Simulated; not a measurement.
Runs of the program on SiC. Symmetry: Fm-3m, No. 225, cubic system. Conventional cell: a = 4.835 Å, b = 4.835 Å, c = 4.835 Å, α = 90.00°, β = 90.00°, γ = 90.00°. Around Si (site symmetry m-3m) lie 6 C at 2.42 Å. C (site symmetry m-3m) has 6 Si at 2.42 Å as nearest neighbours. The cell was built by a generator and needn't be a form met in nature.

```tsv
task	level	cell	smearing	points for each segment of the path	gap on the mesh (eV)	pressure (GPa)	relaxed volume (Å³/atom)
single point	PBE	as given	gaussian 0.013 eV	-	none	-38.4	-
relaxation of cell and atoms	BLYP+D4	relaxed	fermi-dirac 0.05 eV	-	none	0.0	8.13
relaxation of cell and atoms	BLYP	relaxed	fermi-dirac 0.05 eV	-	none	0.0	(a)
single point	PBE	as given	gaussian 0.026 eV	-	none	-38.4	-
relaxation of cell and atoms	PBEsol	relaxed	fermi-dirac 0.05 eV	-	none	0.0	8.21
single point	PBE	as given	gaussian 0.03 eV	-	none	-38.4	-
relaxation of cell and atoms	PBE+D4	relaxed	fermi-dirac 0.05 eV	-	none	0.0	8.13
band structure	BLYP	as given	fermi-dirac 0.05 eV	14	none	-31.7	-
single point	PBE	as given	gaussian 0.014 eV	-	none	-38.4	-
relaxation of cell and atoms	revPBE+D3(BJ)	relaxed	fermi-dirac 0.05 eV	-	none	0.0	7.96
relaxation of cell and atoms	RPBE+D4	relaxed	fermi-dirac 0.05 eV	-	none	0.0	7.98
relaxation of cell and atoms	PBE+D3(BJ)	relaxed	fermi-dirac 0.05 eV	-	none	0.0	(b)
```

Alike in all rows: potentials or basis built-in PAW; no spin polarisation; k mesh 10 × 10 × 10; cutoff (eV) 420.

Q: Fill in the values left out.

A: (a) 8.67; (b) 8.10.

Caveats: the volume moved by over 15 % (some runs); the plane-wave basis is chosen anew once the cell has moved, so the energies of steps on either side of that aren't comparable (some runs); the PAW data sets come from PBE, with cores solved anew for the run's functional, which leaves a small shift of forces and pressure (some runs); the pressure on the cell as given is tens of GPa (some runs); pairwise dispersion overbinds metals, which lowers pressure and volume (some runs).

A gap of «none» marks a metal or a gap under the smearing width.

Time and hardware: 12 timed runs behind this (inputs of 2 atoms) took 0.44 to 8.9 s of wall time each (median 3.6 s), on 2 threads of Arm Neoverse V1 or Arm Neoverse V2. Of these: PBE single point (4 runs), 0.44 to 0.72 s each; BLYP cell relaxation, 3.3 s; PBE+D3(BJ) cell relaxation, 4 s; revPBE+D3(BJ) cell relaxation, 5.8 s; PBE+D4 cell relaxation, 7.4 s; RPBE+D4 cell relaxation, 8.9 s. Launch command: `dft run input.yaml --threads 2 --pin off --max-ram 5632MiB --backend cpu --events-out ev --progress --plain --runs-dir out`. Each time covers all that its run computed. The hosts were shared, and the program was a development build.
